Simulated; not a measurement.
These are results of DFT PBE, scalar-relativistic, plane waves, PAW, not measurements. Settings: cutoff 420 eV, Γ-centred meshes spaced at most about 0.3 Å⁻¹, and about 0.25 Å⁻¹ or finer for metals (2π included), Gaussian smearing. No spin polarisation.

These are static total energies at zero pressure.

Question: Order these relaxed structures of Ga3O2 by energy, lowest first, with the energy over the lowest of them.
A. Space group R-3m (No. 166), trigonal, a = 4.346 Å, c = 14.401 Å. Around Ga on a site of symmetry 3m lie 1 O at 1.97 Å, 1 Ga at 2.53 Å, 3 O at 2.53 Å and 3 Ga at 2.75 Å; Ga on a site of symmetry -3m has 6 O at 2.64 Å and 6 Ga at 2.75 Å; O is surrounded by 1 Ga at 1.97 Å and 6 Ga at 2.53–2.64 Å.
B. Space group P4/mmm (No. 123), tetragonal, a = 3.985 Å, c = 6.551 Å. Around Ga on a site of symmetry 4/mmm lie 4 O at 1.99 Å; around Ga on a site of symmetry 4mm lie 4 O at 2.57 Å; O is surrounded by 2 Ga at 1.99 Å and 4 Ga at 2.57 Å.
C. Space group P-3m1 (No. 164), trigonal, a = 3.088 Å, c = 9.033 Å. Around Ga on a site of symmetry -3m lie 6 Ga at 2.90 Å and 6 Ga at 3.09 Å; around Ga on a site of symmetry 3m lie 3 O at 1.93 Å and 3 Ga at 2.90 Å; O has 3 Ga at 1.93 Å.

Answer: C (0 meV/atom), B (472 meV/atom), A (630 meV/atom). Counting O atoms around Ga (those within 1.25 times the shortest such distance or 1.15 times the sum of covalent radii; the shortest distance is added where it is long for a bond; a slash parts the counts of unlike sites): C has Ga 3/6 from 3.5 Å; B has Ga 4/4 from 2.6 Å; A has Ga 1/6 from 2.6 Å. All come from invented guesses.

No dispersion correction is applied, so the spacing and binding between layers, chains or molecules are poorly described (P-3m1, P4/mmm), and this can change margins and order among such cells. In P-3m1, P4/mmm, R-3m an odd number of electrons in the primitive cell allows no gap without spin; a larger cell or a magnetic state could open one. Cells relaxed within their symmetry can be saddle points. Some types were kept out of the candidates beforehand, so the set may lack a known form.
